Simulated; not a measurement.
# Relaxing lithium (simple cubic)

Theory: DFT, PBE, plane waves (420 eV) with PAW, scalar-relativistic.

k-point mesh 11×11×11, Fermi-Dirac smearing 0.1 eV, no spin polarisation. Cell and atoms relax.

Starting structure:

```xyz
1
Lattice="2.8577 0.0000 0.0000 0.0000 2.8577 0.0000 0.0000 0.0000 2.8577" Properties=species:S:1:pos:R:3 pbc="T T T"
Li    0.0000    0.0000    0.0000
```

Q: What cell does the relaxation end in?

A: Pm-3m with a = 2.734 Å; 20.44 Å³ per atom against 23.34 at the start (-12.4 %).

Q: How much energy does the relaxation gain?

A: 13.2 meV per atom.

Time and hardware: the PBE relaxation behind this took 3.1 s (wall time) on one thread (processor not recorded). The program was a development build.
